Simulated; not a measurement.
An input:

```yaml
crystal:
  lattice:
    - [0.0, 1.938270786, 1.938270786]
    - [1.938270786, 0.0, 1.938270786]
    - [1.938270786, 1.938270786, 0.0]
  atoms:
    - { symbol: Pd, position: [0.0, 0.0, 0.0], spin: 0.356 }
hamiltonian:
  xc: rpbe
  pseudopotentials:
    kind: paw
    paw:
      Pd: "pseudopotentials/Pd.paw"
basis:
  ecutwfc: 420
  fft_grid_basis: typed
kpoints:
  mp_grid: { grid: [22, 22, 22], shift: [0, 0, 0] }
magnetization:
  spin_polarized: true
scf:
  occupations: { method: fermi_dirac, width: 0.05 }
output:
  stress: true
```

Output

```
Engine: dft, aarch64-unknown-linux-gnu
Pseudopotentials: kind: paw
Pseudopotential: Pd, paw, valence charge 18, recommended cutoff 420 eV (normal) 
Functional definition: RPBE
  parameter kappa = 0.804
  parameter beta = 0.06672455060314922
  exchange = rpbe_x(kappa = kappa, mu = beta*pi^2/3)
  correlation = pbe_c(beta = beta)
Crystal: 1 atoms, lattice volume = 14.564 Å³
Basis set: ecut = 420 eV, 283 PW (Γ)
Bands: 14, of which v1, the nominal top of the filled ones, is band 9 counted from 1 (8 counted from 0)
Symmetry: 48 space group operations
Space group: Fm-3m (ITA 225), of the structure as read, at distance tolerance 2.4e-5 Å
Magnetic group: BNS 225.116 (UNI 1618), of the structure as read, at distance tolerance 2.4e-5 Å
k-points: 328 of 10648
Non-local potential: Pd, projectors of the file, l = 0: 2, l = 1: 2, l = 2: 2, l = 3: 1
PAW form: soft (Blöchl's): semilocal exchange-correlation on the pseudo side does not see the compensation charge
PAW frozen core: Pd, regenerated for the run's functional, and the local potential with it (the file was generated under x = pbe(κ = 0.804, μ = 0.2195149727645171), c = pbe(β = 0.06672455060314922))
PAW one-centre angular grid: Pd, 590 points (default); XC on 64 Gauss nodes
Initial density: superposition of atomic densities (chi_scale 0.1, normalization cell)
Starting moments: Σ|m| = 0.356 μB on 1 of 1 site
Initial wavefunctions: pseudopotential atomic-orbital guess
Functional: x = rpbe, c = pbe(β = 0.06672455060314922)
SCF iter   1: F=—  HF=-6981.301486 eV  |F-HF|=—  |Δ(HF+E_count)|=         —  Δρ=7.75e-2 (↑7.75e-2 ↓6.87e-2)  dr2=3.05e0  dr2_m=7.58e-3  M=0.259 μB ∫|m|=0.263 μB  β_m=0.30  ethr=3.10e-3  ⟨swp⟩=5.5  Hψ=49084  notcnv=0
SCF iter   2: F=—  HF=-6980.787661 eV  |F-HF|=—  |Δ(HF+E_count)|=   5.14e-1  Δρ=4.60e-2 (↑4.60e-2 ↓4.23e-2)  dr2=1.10e0  dr2_m=3.03e-3  M=0.265 μB ∫|m|=0.272 μB  β_m=0.30  ethr=3.10e-3  ⟨swp⟩=2.8  Hψ=19127  notcnv=0  defer=342
spin-set hold released at iteration 2 (site moments show no strong build): the magnetisation degrees of freedom join the quasi-Newton model from the next iteration; the mixer history was kept
SCF iter   3: F=—  HF=-6980.521228 eV  |F-HF|=—  |Δ(HF+E_count)|=   2.66e-1  Δρ=1.50e-2 (↑1.14e-2 ↓1.50e-2)  dr2=3.65e-2  dr2_m=1.55e-3  M=0.262 μB ∫|m|=0.270 μB  β_m=0.30  ethr=3.10e-3  ⟨swp⟩=2.0  Hψ=14913  notcnv=0  defer=342
SCF iter   4: F=—  HF=-6980.527280 eV  |F-HF|=—  |Δ(HF+E_count)|=   6.05e-3  Δρ=4.91e-3 (↑4.91e-3 ↓3.69e-3)  dr2=2.55e-3  dr2_m=1.92e-3  M=0.266 μB ∫|m|=0.273 μB  β_m=0.46  ethr=2.03e-4  ⟨swp⟩=2.0  Hψ=22549  notcnv=0  defer=386
SCF iter   5: F=—  HF=-6980.528481 eV  |F-HF|=—  |Δ(HF+E_count)|=   1.20e-3  Δρ=2.69e-3 (↑2.43e-3 ↓2.69e-3)  dr2=1.15e-4  dr2_m=7.97e-4  M=0.259 μB ∫|m|=0.269 μB  β_m=0.73  ethr=1.41e-5  ⟨swp⟩=2.1  Hψ=11705  notcnv=0  defer=386
...
SCF iter  15: F=—  HF=-6980.529379 eV  |F-HF|=—  |Δ(HF+E_count)|=   7.69e-8  Δρ=1.69e-6 (↑1.69e-6 ↓9.77e-7)  dr2=8.49e-11  dr2_m=1.93e-10  M=0.091 μB ∫|m|=0.096 μB  β_m=1.00  ethr=1.00e-12  ⟨swp⟩=4.0  Hψ=27233  notcnv=0
SCF iter  16: F=—  HF=-6980.529379 eV  |F-HF|=—  |Δ(HF+E_count)|=   1.01e-8  Δρ=7.91e-7 (↑3.73e-7 ↓7.91e-7)  dr2=1.01e-10  dr2_m=1.91e-11  M=0.089 μB ∫|m|=0.094 μB  β_m=0.78  ethr=1.00e-12  ⟨swp⟩=4.0  Hψ=26348  notcnv=0
SCF iter  17: F=—  HF=-6980.529379 eV  |F-HF|=—  |Δ(HF+E_count)|=  1.90e-10  Δρ=6.66e-7 (↑6.66e-7 ↓2.56e-7)  dr2=2.39e-11  dr2_m=2.34e-11  M=0.089 μB ∫|m|=0.094 μB  β_m=0.87  ethr=1.00e-12  ⟨swp⟩=2.2  Hψ=17928  notcnv=0
SCF iter  18: F=-6980.529379 eV  HF=-6980.529379 eV  |F-HF|=0.00e0  |Δ(HF+E_count)|=  8.90e-10  Δρ=2.67e-7 (↑2.67e-7 ↓2.30e-7)  dr2=4.34e-12  dr2_m=4.73e-12  M=0.088 μB ∫|m|=0.093 μB  β_m=0.87  ethr=1.00e-12  ⟨swp⟩=3.0  Hψ=22042  notcnv=0
SCF iter  19: F=-6980.529379 eV  HF=-6980.529379 eV  |F-HF|=1.82e-12  |Δ(HF+E_count)|=  1.94e-10  Δρ=1.38e-7 (↑1.38e-7 ↓1.18e-7)  dr2=1.38e-13  dr2_m=2.05e-12  M=0.088 μB ∫|m|=0.093 μB  ethr=1.00e-12  ⟨swp⟩=1.0  Hψ=26780  notcnv=0
SCF 1 converged in 19 iterations: F = -6980.529379 eV  dr2 = 1.38e-13
Initial density: read from a saved state, or passed on in memory by an earlier SCF of this step, an earlier step, the calling program or the single point that the run made first
Starting moments: Σ|m| = 0.356 μB on 1 of 1 site; this step starts from the density that it was given
Initial wavefunctions: those read from a saved state, or passed on in memory by an earlier step or the calling program
iter 1 solved again at ethr=1.00e-12 eV; its pass at ethr=5.56e-6 eV (dr2=1.38e-13 eV) is discarded
SCF iter   1: F=—  HF=-6980.529379 eV  |F-HF|=—  |Δ(HF+E_count)|=         —  Δρ=1.38e-7 (↑1.38e-7 ↓1.18e-7)  dr2=1.38e-13  dr2_m=2.05e-12  M=0.088 μB ∫|m|=0.093 μB  ethr=1.00e-12  ⟨swp⟩=1.0  Hψ=67453  notcnv=0
SCF iter   2: F=—  HF=-6980.529377 eV  |F-HF|=—  |Δ(HF+E_count)|=   1.99e-6  Δρ=7.04e-5 (↑7.04e-5 ↓6.10e-5)  dr2=5.31e-7  dr2_m=4.48e-7  M=0.031 μB ∫|m|=0.033 μB  ethr=5.56e-6  ⟨swp⟩=1.0  Hψ=49127  notcnv=0
SCF iter   3: F=—  HF=-6980.529378 eV  |F-HF|=—  |Δ(HF+E_count)|=   1.51e-6  Δρ=5.58e-6 (↑5.09e-6 ↓5.58e-6)  dr2=8.73e-10  dr2_m=3.22e-9  M=0.058 μB ∫|m|=0.061 μB  ethr=5.56e-10  ⟨swp⟩=1.4  Hψ=22020  notcnv=0
SCF iter   4: F=-6980.529379 eV  HF=-6980.529379 eV  |F-HF|=1.82e-12  |Δ(HF+E_count)|=   4.76e-7  Δρ=6.45e-8 (↑3.08e-8 ↓6.45e-8)  dr2=1.01e-12  dr2_m=7.99e-14  M=0.087 μB ∫|m|=0.093 μB  ethr=2.76e-11  ⟨swp⟩=1.0  Hψ=20992  notcnv=0
an SCF along what the orbitals of the run's state read of its open shells (or to have them read: on a GPU, or by another smearing), with the run's symmetry operations kept, reached no lower state that the run goes on to. This is no proof of a minimum
at 1 of the mixer's solves, the last at iteration 17, it left a direction of its history that read negative out of its fit and stepped the other way along it
SCF converged after 19 iterations
Magnetization: 0.0878 μB (9.0439 up, 8.9561 down)
Absolute magnetization: 0.0929 μB (∫|ρ↑−ρ↓|, with the PAW one-centre terms)
Spin contamination: 0.0001 ħ² per cell (⟨S²⟩ above its minimum at these occupations)
Per-site moments (μB) at R_I (Å): [(0.09003568185568661, 1.130715643659013)]
Free energy (F): -6980.529379 eV
Harris-Foulkes:  -6980.529379 eV  (|F-HF|=1.82e-12)
Internal energy: -6980.510284 eV  (E = F + TS)
E sigma→0 (E₀):  -6980.519832 eV
Entropy (-TS):   -0.019094 eV (-19.094 meV/atom)
Fermi energy:    20.274912 eV
--- Per-component energies (eV) ---
  E_band       = -129.121270
  E_kinetic    = 514.647723
  E_local      = -1731.353015  (includes V_loc(G=0)·N_el)
  E_nonlocal   = 216.259533
  E_hartree    = 706.204358
  E_xc         = -169.280040
  E_vxc        = -212.138719  (∫ρ·V_xc dr)
  E_paw        = -3757.899670  (= ΣΔE_a)
  E_vpaw       = -328.945770  (= ΣTr[D̂ρ^β])
  E_aug_tail   = 0.000252  (compensation charges beyond the density's cutoff)
  E_ewald      = -2758.980583
  E_core_change = -0.108841  (= ΣΔE_core)
  E_smearing   = -0.019094  (= −TS)
  E_closure    = -0.000000  (closes the sum)
  Σ components = -6980.529379   (vs F -6980.529379, Δ=0.00e0)
--- Stress (GPa, compression-positive) ---
       14.764189       0.000000       0.000000
        0.000000      14.764189      -0.000000
       -0.000000      -0.000000      14.764189
  P = ⅓ Tr σ = 14.7642 GPa (147.642 kbar)
```

Timing: a run of the RPBE equation of state behind this took 19 s of wall time on 4 threads (processor not recorded). The program was a development build.
